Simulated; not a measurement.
Sn started on a B site in zincblende BAs, 64 atoms, charge 0

All numbers come from an electronic-structure code (PAW, plane waves, no spin–orbit coupling) at the single k point (¼, ¼, ¼) without its symmetry partners. The atoms were relaxed with PBEsol in a fixed cell; other functionals are single points on those atoms unless said otherwise. The valence top and gap of the host come from its small cell on a dense mesh, with the band extrema sought between the mesh points, lined up by the mean potential, PBEsol gap 1.08 eV, r²SCAN gap 1.36 eV.

Cell: a = 9.536 Å, b = 9.536 Å, c = 9.536 Å, α = 90.00°, β = 90.00°, γ = 90.00°.

Nearest atoms after relaxation, from the placed atom (for vacancies from the middle of the vacant sites): As at 2.44 Å, As at 2.44 Å, As at 2.44 Å, As at 2.45 Å, B at 3.44 Å, B at 3.45 Å, B at 3.45 Å, B at 3.45 Å.

Chemical potentials μ are those of reference phases of the elements at zero temperature by the same functional (the usual solids, diamond for C, grey Sn, and the molecules H2, N2, O2, F2, Cl2, Br2 and S8).

```csv
functional,E(defect) − E(host) − Σ nμ + q·E_VBM (eV),monopole (eV),alignment (eV),formation energy at E_F = VBM (eV),moment (μB),"wall time, shared host"
PBEsol,4.05,0.00,0.00,4.05,1.0,6.8 s on NVIDIA GB200 (relaxation)
r²SCAN,4.78,0.00,0.00,4.78,1.0,5.4 s on NVIDIA GB200
```

r²SCAN one-electron levels near the gap (the ten most localised at most), from the host's valence top:

```csv
level (eV),spin,filling,atoms sharing it,element of the atom with most weight
1.59,up,1.00,53.6,spread
```

All elements are taken at their own reference at once; growth conditions shift these energies, within the limits that competing phases set.

One k point and a cell of this size can leave errors of several tenths of an eV in such numbers.
